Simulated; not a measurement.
Method: DFT PBE, scalar-relativistic, plane waves, PAW. Settings: cutoff 420 eV, Γ-centred meshes spaced at most about 0.3 Å⁻¹, and about 0.25 Å⁻¹ or finer for metals (2π included), Gaussian smearing. Collinear spin in cells that started with moments and kept them past the coarse steps, no spin elsewhere.

These are static total energies at zero pressure. All come from trial cells, and lower structures may exist.

**Question.** These unrelaxed guesses for MgNi3S4 are each relaxed within their symmetry. Order them by the energy at which they end, lowest first.
A.

```xyz
8
Lattice="3.6854 0.0000 0.0000 0.0000 3.6854 0.0000 0.0000 0.0000 10.4238" Properties=species:S:1:pos:R:3 pbc="T T T"
Mg    0.0000    0.0000    5.2119
Ni    0.0000    0.0000    0.0000
Ni    1.8427    1.8427    2.6059
Ni    1.8427    1.8427    7.8178
S     0.0000    0.0000    2.6059
S     1.8427    1.8427    5.2119
S     0.0000    0.0000    7.8178
S     1.8427    1.8427    0.0000
```

B.

```xyz
8
Lattice="5.2119 0.0000 0.0000 0.0000 5.2119 0.0000 0.0000 0.0000 5.2119" Properties=species:S:1:pos:R:3 pbc="T T T"
Mg    0.0000    0.0000    0.0000
Ni    2.6059    0.0000    2.6059
Ni    0.0000    2.6059    2.6059
Ni    2.6059    2.6059    0.0000
S     2.6059    2.6059    2.6059
S     0.0000    2.6059    0.0000
S     2.6059    0.0000    0.0000
S     0.0000    0.0000    2.6059
```

**Answer.** A (ends in P4/mmm, 0 meV/atom), B (ends in Pm-3m, 17 meV/atom).

No Hubbard U is applied to the 3d shell of Ni. Trial moments died out on the coarse mesh in P4/mmm; another magnetic start might hold. Cells relaxed within their symmetry can be saddle points. Some structure types and database cells were kept out of the candidates from the start, so a known form may be missing.

Wall times with 8 atoms in the input, where recorded: PBE single point, 2.6 min; PBE cell relaxation (2 runs), 1.7 to 3.9 min each. They ran on one thread of Intel Xeon Platinum 8375C (Ice Lake). Launch command: `dft run input.yaml --threads 1 --pin off --max-ram 2560MiB --backend cpu --events-out ev --progress --plain --runs-dir out`. Each time covers all that its run computed. The hosts were shared with other jobs. The program was a development build.
